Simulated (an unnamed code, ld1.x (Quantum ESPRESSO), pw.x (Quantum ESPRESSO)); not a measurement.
Equation-of-state test of one TM potential (chromium (Cr))

```
Element                 : chromium (Cr)
Generator               : ld1.x (Quantum ESPRESSO) 7.5
Type                    : norm-conserving Troullier–Martins (Kleinman–Bylander form)
Functional              : PBE
Relativity              : scalar-relativistic
Frozen core             : [Ar]
Valence charge          : 6
Reference configuration : 3d5 4s1 4p0
Partial waves           : 4p (bound, empty): rc 4.05 bohr; 3d (bound): rc 1.80 bohr; 4s (bound): rc 2.75 bohr
Local potential         : the s channel
Core correction         : Bessel-smoothed model core, default radius (core density twice the valence density)
```

Atomic tests: cutoffs needed: 70 Ry and 90 Ry (the cutoffs (Ry, on a coarse ladder) from which the occupation-weighted sum of valence levels, in a spherical-Bessel basis at the reference potential, stays within 10 and 1 mRy of its value at 400 Ry); ghost test: no extra level below or beside the all-electron valence levels (p, d, s, f tested) (spherical-Bessel basis up to 400 Ry, 20 bohr box); configuration tests: 2 of 7 tests not solved or not reliable.

Crystal test: bcc Cr in pw.x 7.5, no spin, 16³ k-points, Fermi–Dirac smearing 0.01 Ry, cutoffs 110/440 Ry. The lattice is a test structure that the element need not adopt, and mesh and smearing are coarse. Spin polarisation and strong correlation are left out, which matters for this element.

pw.x input:

```
&control
  calculation='scf', prefix='x', pseudo_dir='./', outdir='./tmp', tstress=.true., disk_io='none'
/
&system
  ibrav=0, nat=1, ntyp=1, ecutwfc=110, ecutrho=440, nbnd=10,
  occupations='smearing', smearing='fd', degauss=0.01
/
&electrons
  conv_thr=1e-09, mixing_beta=0.4, electron_maxstep=70
/
ATOMIC_SPECIES
Cr 1.0 Cr.UPF
CELL_PARAMETERS angstrom
  -1.42510002 1.42510002 1.42510002
  1.42510002 -1.42510002 1.42510002
  1.42510002 1.42510002 -1.42510002
ATOMIC_POSITIONS crystal
Cr 0.0000 0.0000 0.0000
K_POINTS automatic
16 16 16 0 0 0
```

```bash
pw.x < Cr.scf.in > Cr.scf.out
```

How does the run end?

It converges; the pressure is 15.18 GPa against -0.44 GPa from all-electron LAPW. The largest radius (4.05 bohr) exceeds half the bond length (2.33 bohr), so the spheres overlap, which is one possible source of error among others. This is a poor potential for the solid. Atomic configuration tests: 2 of 7 tests not solved or not reliable. The log shows:

```
     charge density cutoff     =     440.0000  Ry
     scf convergence threshold =      1.0E-09
     Exchange-correlation= PBE
     number of k points=   145  Fermi-Dirac smearing, width (Ry)=  0.0100
     iteration #  1     ecut=   110.00 Ry     beta= 0.40
     total energy              =     -38.22374908 Ry
     estimated scf accuracy    <       0.29304816 Ry
     iteration #  2     ecut=   110.00 Ry     beta= 0.40
     total energy              =     -38.26446380 Ry
     estimated scf accuracy    <       0.00539205 Ry
     iteration #  3     ecut=   110.00 Ry     beta= 0.40
     total energy              =     -38.26545066 Ry
     estimated scf accuracy    <       0.00053472 Ry
     iteration #  4     ecut=   110.00 Ry     beta= 0.40
     total energy              =     -38.26546233 Ry
     estimated scf accuracy    <       0.00006283 Ry
     iteration #  5     ecut=   110.00 Ry     beta= 0.40
     total energy              =     -38.26547464 Ry
     estimated scf accuracy    <       0.00000004 Ry
     iteration #  6     ecut=   110.00 Ry     beta= 0.40
     total energy              =     -38.26547470 Ry
     estimated scf accuracy    <       0.00000006 Ry
     iteration #  7     ecut=   110.00 Ry     beta= 0.40
     total energy              =     -38.26547471 Ry
     estimated scf accuracy    <          1.5E-09 Ry
     iteration #  8     ecut=   110.00 Ry     beta= 0.40
     the Fermi energy is    13.6022 ev
!    total energy              =     -38.26547471 Ry
     estimated scf accuracy    <          8.3E-12 Ry
     smearing contrib. (-TS)   =      -0.00337040 Ry
     The total energy is F=E-TS. E is the sum of the following terms:
     one-electron contribution =      10.25028010 Ry
     hartree contribution      =       1.78481350 Ry
     xc contribution           =     -25.97301797 Ry
     ewald contribution        =     -24.32417994 Ry
     convergence has been achieved in   8 iterations
          total   stress  (Ry/bohr**3)                   (kbar)     P=      151.81
     Message from routine punch:
     Nothing written, as per user request (disk_io='none')
```

One of the runs behind this needed 1.7 s (wall time) on one thread of Arm Neoverse N1. The machine was shared with other jobs.
